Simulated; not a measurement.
Method: r2SCAN, with U_eff = 3.11 eV on As p (all-electron-ortho-atomic projectors), no spin polarisation; PAW, plane waves to 500 eV, 5×5×5 Γ-centred mesh, methfessel-paxton occupations (width 0.0148 eV), atoms fixed.

Computed maps in the lattice plane spanned by a (left to right, 5.91 Å, 18 points from zero) and c (bottom to top, 5.91 Å, 18 points from zero), 112° apart, at height 0.000 along b. The fields are smooth PAW ones with compensation charges, not the true ones near nuclei.

Valence density. Digits on a logarithmic scale: 0 up to 0.03 e/Å³, each further digit a factor of 1.6, 9 from 1.3 e/Å³ up:
```
566776543234566655
668876544444567765
678877665556899976
677777776668999976
666777877669999966
555678887679999855
344677876669998644
234567765556766543
224566665556666542
234566765556776543
344689996667877644
555899997678887655
666999996677877766
667999986667777777
667999865556677887
656776544444567886
555666543234567766
456666532223566665
```

ELF. Ten even steps from '0' (0.03) to '9' (0.89):
```
357766420002455432
676655532222111113
776556765531234314
765578877632587415
765688878613898315
544788787403785214
223677887302332122
002577775210012320
002566432223466520
002321001257777520
222123320378877632
541258730478788744
751389831687888656
751478523677887556
741343213556765567
631111122223555667
323455420002466775
136777520002577763
```

Question: The cell is FeAsSe. Which atoms lie within 0.2 Å of this plane, and where (fractions of a and c)?

Answer: Fe at (0.28, 0.28), Fe at (0.72, 0.72). The whole cell:
```
CELL_PARAMETERS angstrom
-4.90223 0.00000 3.30939
0.00000 -5.82494 0.00000
4.90223 0.00000 3.30939
ATOMIC_POSITIONS crystal
Fe 0.27500 0.00000 0.27500
Fe 0.72500 0.00000 0.72500
Fe 0.72500 0.50000 0.22500
Fe 0.27500 0.50000 0.77500
As 0.85300 0.87200 0.14700
As 0.14700 0.12800 0.85300
As 0.14700 0.37200 0.35300
As 0.85300 0.62800 0.64700
Se 0.33300 0.86800 0.66700
Se 0.66700 0.13200 0.33300
Se 0.66700 0.36800 0.83300
Se 0.33300 0.63200 0.16700
```

Origin: a known structure type with other elements, at an estimated volume, so it need not be a known compound. Caveats: no spin polarisation, so a magnetic state may lie lower.

The run behind this (12 atoms in its input) needed 3.8 min (wall time) on one thread (processor not recorded). The program was a development build.
